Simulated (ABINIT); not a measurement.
A run of ABINIT 10.8.3 (patched build):

The input run.abi:

```
# Datasets: one volume each
ndtset 7
getwfk -1
scalecart1 3*0.9795861087
scalecart2 3*0.9864848297
scalecart3 3*0.9932883884
scalecart4 3*1.0000000000
scalecart5 3*1.0066227096
scalecart6 3*1.0131594038
scalecart7 3*1.0196128224

# Pseudopotentials
pp_dirpath "./"
pseudos "B.GGA_PBE-JTH.xml, Pt.GGA_PBE-JTH.xml"

# Structure
acell 3*1.0
rprim
    -3.0449526488     3.0449526488     4.2549574577
     3.0449526488    -3.0449526488     4.2549574577
     3.0449526488     3.0449526488    -4.2549574577
ntypat 2
znucl 5 78
natom 2
typat 1 2
xred
     0.5000000000     0.5000000000     0.0000000000
     0.0000000000     0.0000000000     0.0000000000

# Plane-wave basis
ecut 16.0
pawecutdg 32.0
pawxcdev 0

# k points
kptopt 1
ngkpt 12 12 12
nshiftk 1
shiftk 0.0 0.0 0.0

# Exchange and correlation
ixc 11

# Bands and occupations
nband 11
occopt 3
tsmear 0.05 eV

# SCF cycle
nstep 100
tolvrs 1.0e-9

# Output
iomode 3
prtwf 1
prtden 0
prteig 0
prtebands 0
```

Potentials or basis: JTH PAW PBE v2.0.

Run with:

```console
$ abinit run.abi > log 2>&1
```

Hardware: 1 thread of Arm Neoverse V1, with other jobs on the host.

Question: Estimate the wall time of this run.

Answer: Run time: 4.5 min on 1 thread of Arm Neoverse V1, on a shared host, peak memory 0.16 GiB. Counts: scf iterations 102, mpi ranks 1, k points 163, bands 11, plane waves 471.
